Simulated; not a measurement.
All numbers below come from DFT PBE, scalar-relativistic, plane waves, PAW. Settings: cutoff 420 eV, Γ-centred meshes spaced at most about 0.3 Å⁻¹, and about 0.25 Å⁻¹ or finer for metals (2π included), Gaussian smearing. No spin polarisation.

Each guess is relaxed in cell and atoms at zero pressure, on a coarse mesh first where it starts far from rest and then on a converged one. The steps can't lower the symmetry of the start, but it can rise. Energies are static (0 K, no zero-point motion).

Two unrelaxed guesses for LiTa4O:

A.

```
Li Ta O
1.0
     3.20556   -4.09739    0.00000
     3.20556    4.09739    0.00000
     0.00000    0.00000    3.07588
Li Ta O
1 4 1
Cartesian
  3.2056 0.0000 1.5379
  3.2056 -1.3311 0.0000
  5.1852 0.0000 1.5379
  3.2056 1.3311 0.0000
  1.2259 0.0000 1.5379
  0.0000 0.0000 0.0000
```

B.

```
Li Ta O
1.0
     4.35076    0.00000    0.00000
     0.00000    4.35076    0.00000
     0.00000    0.00000    4.57344
Li Ta O
1 4 1
Cartesian
  2.1754 2.1754 2.2867
  3.0877 0.0000 2.2867
  1.2631 0.0000 2.2867
  0.0000 3.0877 2.2867
  0.0000 1.2631 2.2867
  0.0000 0.0000 2.2867
```

**Question.** Where do they end, and which end is lower?

**Answer.** A ends lower, by 0.30 eV/atom. A: Cmmm at 13.5 Å³/atom → Cmmm at 15.5 Å³/atom; B: P4/mmm at 14.4 Å³/atom → P4/mmm at 20.9 Å³/atom. Counting Li or Ta atoms around O (for each partner element, those within 1.25 times its shortest distance or 1.15 times the sum of covalent radii, where it is the nearest in units of that sum or under 1.3), the end of A has O 6 and the end of B has O 4. End of A. Conventional cell: a = 7.479 Å, b = 8.133 Å, c = 3.054 Å. Li is surrounded by 2 Ta at 2.25 Å and 4 Ta at 2.41 Å; Ta on a site of symmetry m2m has 1 O at 2.20 Å, 2 Li at 2.41 Å, 6 Ta at 3.05–3.07 Å, 4 Ta at 3.30 Å, 3 Ta at 3.73–3.76 Å and 2 O at 3.77 Å; O is surrounded by 6 Ta at 2.13–2.20 Å; 1 more site not described. End of B. Conventional cell: a = 6.833 Å, c = 2.690 Å. Li is surrounded by 2 Li at 2.69 Å; Ta is surrounded by 1 O at 2.04 Å and 5 Ta at 2.69–2.89 Å; O is surrounded by 4 Ta at 2.04 Å.

Ends held by symmetry can be saddle points. Neither end is the lowest form computed: that has space group P-6m2 (No. 187) and lies 0.55 eV/atom below the better end. Even the lowest of the cells shown lies +0.21 eV/atom against the elements. Spin–orbit coupling, which can matter for Ta, is left out. A magnetic state wasn't ruled out in cells without spin, among them Cmmm, P4/mmm. Some structure types and database cells were kept out of the candidates from the start, so a known form may be missing.
